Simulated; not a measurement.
This run works on a generated trial structure, not on a known crystal.

Input and command of a plane-wave DFT calculation:

```yaml
crystal:
  lattice:
    - [6.07492524, 0.0, 0.0]
    - [0.0, 6.07492524, 0.0]
    - [0.0, 0.0, 6.07492524]
  atoms:
    - { symbol: Sn, position: [0.0, 0.0, 0.0] }
    - { symbol: Ge, position: [0.5, 0.0, 0.5] }
    - { symbol: Ge, position: [0.5, 0.5, 0.0] }
    - { symbol: Ge, position: [0.0, 0.5, 0.5] }
    - { symbol: Te, position: [0.0, 0.5, 0.0] }
    - { symbol: Te, position: [0.5, 0.5, 0.5] }
    - { symbol: Te, position: [0.0, 0.0, 0.5] }
    - { symbol: Te, position: [0.5, 0.0, 0.0] }
basis:
  ecutwfc: 420
kpoints:
  mp_grid: { grid: [6, 6, 6] }
hamiltonian:
  xc: pbe
scf:
  occupations: { method: gaussian, width: 0.1 }
output:
  forces: true
  stress: true
  eigenvalues: true
relax:
  adjacent_minimum: "off"
  f_tol: 0.01
  max_steps: 80
  cell: { stress_tol: 0.05 }
```

```bash
dft run input.yaml --threads 1 --pin off --max-ram 2560MiB --backend cpu --events-out ev --progress --plain --runs-dir out
```

Processor: Intel(R) Xeon(R) Processor @ 2.50GHz (Skylake/Cascade Lake), 1 thread, on a host shared with other jobs.

Problem. How long does it run, and how much memory does it take?

Solution. About 3.8 min, peak memory 0.65 GiB. It solves 72 bands at 20 k points (after reduction by symmetry) with about 4457 plane waves (on the last cell), in 24 SCF iterations over 4 ionic steps.
